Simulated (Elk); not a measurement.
Au (bcc type) with the speed of light scaled

```xyz
1
Lattice="-1.6494 1.6494 1.6494 1.6494 -1.6494 1.6494 1.6494 1.6494 -1.6494" Properties=species:S:1:pos:R:3 pbc="T T T"
Au    0.0000    0.0000    0.0000
```

The cell is a prototype at a set volume, not relaxed; it needn't be the stable phase.

Computed with Elk 11.2.3 (with local patches); functional PBE, scalar-relativistic. Settings: a Γ-centred 16×16×16 k mesh, Fermi–Dirac smearing of 0.082 eV, R·Kmax = 7.5, lmax = 8, sphere radii Au 2.56 bohr, no spin polarisation. Methods: all-electron APW+lo with Dirac cores.

Spin–orbit coupling is left out of the bands (the Dirac cores keep it), which matters for the heavy atoms. Elk's basis wasn't converged run by run.

The speed of light is multiplied by the factor in the first column at a fixed cell: 100 is the non-relativistic limit, and factors under 1 make relativity stronger than in nature. Core levels are depths below the Fermi level (valence top where gapped); d and s states are counted within 12 eV under the Fermi level.

```csv
c/c0,"N(EF), interpolated DOS (states/eV/atom)",Au 5s (eV),Au 4p splitting (eV),centre of filled d (eV),filled s in the sphere (e),"sphere electrons − Z, Au"
0.85,0.36,118.7,151.91,-3.30,0.66,-1.444
0.9,?,113.2,128.99,-3.54,?,-1.443
1,0.31,105.4,97.17,-3.85,0.53,-1.438
1.15,0.29,98.4,68.49,-4.17,0.47,-1.429
100,0.27,81.7,0.01,-5.22,0.36,-1.393
```

**Question.** What belongs in the row "0.9", column "filled s in the sphere (e)"?

**Answer.** 0.60.

**Question.** Fill in "N(EF), interpolated DOS (states/eV/atom)" for the row "0.9".

**Answer.** 0.32.

Time and hardware: 5 timed runs behind this took 29 to 30 s of wall time each (median 30 s), on one thread of Arm Neoverse V1. Launch command: `OMP_NUM_THREADS=1 elk`. The hosts were shared with other jobs, which can slow a run.
